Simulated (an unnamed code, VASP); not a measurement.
## Cu3I: VASP beside the unnamed code

File INCAR:

```
PREC = Accurate
ENCUT = 520
EDIFF = 1E-6
ISMEAR = -1
SIGMA = 0.1
LREAL = False
LASPH = True
NELM = 80
ALGO = Normal
ISIF = 2
LWAVE = False
LCHARG = True
GGA = PE
LELF = True
LVHAR = True
NBANDS = 28
```

Contents of KPOINTS:

```
regular mesh
0
Gamma
  5 5 5
```

File POSCAR:

```
Cu3I
1.0
    4.1924030000      0.0000000000      0.0000000000
    0.0000000000      4.1924030000      0.0000000000
    0.0000000000      0.0000000000      4.1924030000
I Cu
1 3
Direct
    0.0000000000      0.0000000000      0.0000000000
    0.0000000000      0.5000000000      0.5000000000
    0.5000000000      0.0000000000      0.5000000000
    0.5000000000      0.5000000000      0.0000000000
```

Input for the unnamed code:

```yaml
crystal:
  lattice:
    - [4.192403, 0.0, 0.0]
    - [0.0, 4.192403, 0.0]
    - [0.0, 0.0, 4.192403]
  atoms:
    - { symbol: I, position: [0.0, 0.0, 0.0] }
    - { symbol: Cu, position: [0.0, 0.5, 0.5] }
    - { symbol: Cu, position: [0.5, 0.0, 0.5] }
    - { symbol: Cu, position: [0.5, 0.5, 0.0] }
  symmetry: { tolerance: 0.0003 }
kpoints:
  mp_grid: { grid: [5, 5, 5], shift: [0, 0, 0] }
magnetization:
  spin_polarized: false
scf:
  occupations: { method: fermi_dirac }
hamiltonian:
  pseudopotentials: { kind: paw }
  xc: pbe
basis:
  ecutwfc: 420
  xc_grid: 4
output:
  forces: true
  stress: true
  eigenvalues: true
```

The cell was built by a generator and needn't be a form met in nature.

Alike in both runs: task single point; functional PBE; k mesh 5 × 5 × 5; no spin polarisation.

|  | VASP | unnamed code |
| --- | --- | --- |
| version | VASP 6.6.1 | unnamed code |
| potentials or method | VASP PAW PBE potentials, release 64 (I, Cu) | PAW plane waves |
| plane-wave cutoff (eV) | 520 | 420 |
| occupations | fermi-dirac, width 0.1 eV | fermi-dirac |
| valence electrons in the cell | 40 | 74 |

```csv
,VASP,unnamed code,unnamed code less VASP
gap on the k mesh at the Fermi level (eV),none,none,-
pressure (GPa),-6.0,-6.1,-0.11
```

A gap of «none» marks a metal or a gap that the smearing closes. The two sets of potentials don't hold the same shells in valence.

Caveats: the run has no spin polarisation; semilocal functionals often make such compounds metallic where correlation or magnetic order opens a gap, which also shifts bond lengths. Spin-orbit coupling is left out, which matters for the levels of I.
